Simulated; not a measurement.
The elements of this relaxed trial crystal are hidden behind letters.

```
lattice vectors (Å)
   0.0000    3.4520    3.4520
   3.4520    0.0000    3.4520
   3.4520    3.4520    0.0000
fractional positions
X 0.2500 0.2500 0.2500
X 0.7500 0.7500 0.7500
X 0.5000 0.5000 0.5000
Z 0.0000 0.0000 0.0000
```

Level of theory: DFT PBE, scalar-relativistic, plane waves, PAW. Settings of the last relaxation (4-atom cell): 420 eV, 12×12×12 k points, Gaussian smearing of 0.10 eV, collinear spin.

```
Space group                                 : Fm-3m (No. 225)
Conventional cell                           : a = 6.904 Å
Volume per atom                             : 20.57 Å³
Density                                     : 4.19 g/cm³
Energy over the elements                    : −0.21 eV/atom
Gap on the 12×12×12 mesh of the 4-atom cell : 0 eV (a metal)
Net moment per atom                         : 0.39 μB
```

Energies are uncorrected and count from the elements' standard states at the same level.

Problem. X is a d-block element of period 4 and Z is a p-block element of period 4. Which elements are they?

Solution. X = Sc, Z = Ge, so the formula is Sc3Ge, here in the BiF3 (D0_3) type. Density times volume gives a mean mass of 4.19 × 20.57/1.6605 = 51.9 u per atom, and this set has 51.9 u. Among the elements that the hints allow, noble gases aside, only these give it. Sc on a site of symmetry -43m has 4 Ge at 2.99 Å, 4 Sc at 2.99 Å and 6 Sc at 3.45 Å; Sc on a site of symmetry m-3m is surrounded by 8 Sc at 2.99 Å and 6 Ge at 3.45 Å; around Ge lie 8 Sc at 2.99 Å and 6 Sc at 3.45 Å.

The magnetic state reached may not be the lowest. A structure relaxed within its symmetry needn't be a true minimum. Another cell of Sc3Ge relaxed alike, in Pm-3m, lies 190 meV/atom lower, so this cell isn't the stable form at this level.

Wall times with 4 atoms in the input, where recorded: PBE single point (2 runs), 1.8 to 5.9 s each; PBE cell relaxation (3 runs), 8.9 s to 5.1 min each. They ran on one thread of Arm Neoverse V1. Launch command: `dft run input.yaml --threads 1 --pin off --max-ram 2560MiB --backend cpu --events-out ev --progress --plain --runs-dir out`. Each time covers all that its run computed. The hosts were shared with other jobs. The program was a development build.
